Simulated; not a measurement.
**How far do frozen cores hold at 0.4 of the volume?**

The program under PBE, scalar-relativistic: all-electron LAPW against the default frozen-core PAW files and norm-conserving files, on the same cells and meshes. Each crystal is compressed to 0.4 of its own relaxed volume, with k spacings near 0.17 Å⁻¹ and smearing of 0.05 to 0.1 eV; spin polarisation is left out. The structure types needn't be the stable ones.

Q: For which of Bi (fcc), Y (beta tin), RuN (rocksalt), Nb (simple hexagonal), Mg (fcc), Nb (bcc) does the PAW pressure depart most from LAPW, and by how much?

A: Nb (bcc), by -0.20 %. All values:

| crystal | V (Å³/atom) | P LAPW (GPa) | PAW − LAPW (%) | energy rise, PAW − LAPW (meV/atom) | norm-conserving − LAPW (%) |
| --- | --- | --- | --- | --- | --- |
| Bi (fcc) | 12.74 | 400.2 | 0.11 | 1 | 0.48 |
| Y (beta tin) | 13.21 | 150.0 | -0.05 | -1 | 0.05 |
| RuN (rocksalt) | 3.99 | 2089 | -0.11 | 8 | 0.50 |
| Nb (simple hexagonal) | 7.74 | 778.9 | -0.18 | -16 | -0.20 |
| Mg (fcc) | 9.25 | 185.1 | -0.06 | 3 | 0.24 |
| Nb (bcc) | 7.25 | 874.0 | -0.20 | -18 | -0.23 |

Time and hardware: 117 timed runs behind this took 1.6 to 71 s of wall time each (median 7.9 s), on one thread of Arm Neoverse V1. Launch command: `dft run input.yaml --threads 1 --pin off --max-ram 2048MiB --backend cpu --events-out ev --progress --plain --runs-dir out`. The hosts were shared, and the program was a development build.
